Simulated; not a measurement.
## YTe: from a trial structure to a relaxed crystal

Computed with an electronic-structure code, DFT PBE, scalar-relativistic, plane waves, PAW. Cutoff 420 eV, Γ-centred k mesh, Gaussian smearing, no spin polarisation in the final step.

YTe was placed on the zinc blende structure type (F-43m, No. 216), with Y in place of Zn, Te in place of S, at a guessed volume.

```xyz
2
Lattice="0.0000 3.1554 3.1554 3.1554 0.0000 3.1554 3.1554 3.1554 0.0000" Properties=species:S:1:pos:R:3 pbc="T T T"
Y     0.0000    0.0000    0.0000
Te    4.7331    4.7331    4.7331
```

Cell and atoms relax at zero pressure; the relaxation can't lower the symmetry of the start. After a coarse first stage the cell is made exact in the group found at 0.06 Å.

Formation energies are uncorrected and refer to the elements' standard structures at the same level.

**Question.** What does it relax into?

**Answer.** It keeps F-43m (No. 216). The result has the zinc blende structure. Conventional cell: a = 6.864 Å. Around Y lie 4 Te at 2.97 Å; Te is coordinated by 4 Y at 2.97 Å.

```cif
data_structure
_symmetry_space_group_name_H-M 'F-43m'
_symmetry_Int_Tables_number 216
_cell_length_a 6.8643
_cell_length_b 6.8643
_cell_length_c 6.8643
_cell_angle_alpha 90.000
_cell_angle_beta 90.000
_cell_angle_gamma 90.000
_cell_volume 323.44
loop_
_atom_site_label
_atom_site_type_symbol
_atom_site_symmetry_multiplicity
_atom_site_Wyckoff_symbol
_atom_site_fract_x
_atom_site_fract_y
_atom_site_fract_z
_atom_site_occupancy
Y1 Y 4 a 0.00000 0.00000 0.00000 1
Te1 Te 4 c 0.25000 0.25000 0.25000 1
```

**Question.** What are its volume, energy, density and gap?

**Answer.** The volume per atom is 40.43 Å³. The density is 4.45 g/cm³ and the energy over the elements is -0.90 eV/atom. The gap on the 14×14×14 mesh is 0 eV (a metal).

The final run used a 14×14×14 mesh on its 2-atom cell and 0.10 eV smearing. The k mesh leaves about 4 meV/atom of noise in metals. Spin–orbit coupling is left out. Symmetry constrained the relaxation, so the result can be a saddle point. The steps took of the order of 50 core-seconds in all.

Cost: 3 runs of about 0.9 core-minutes in all, on Arm Neoverse V1 (shared hosts).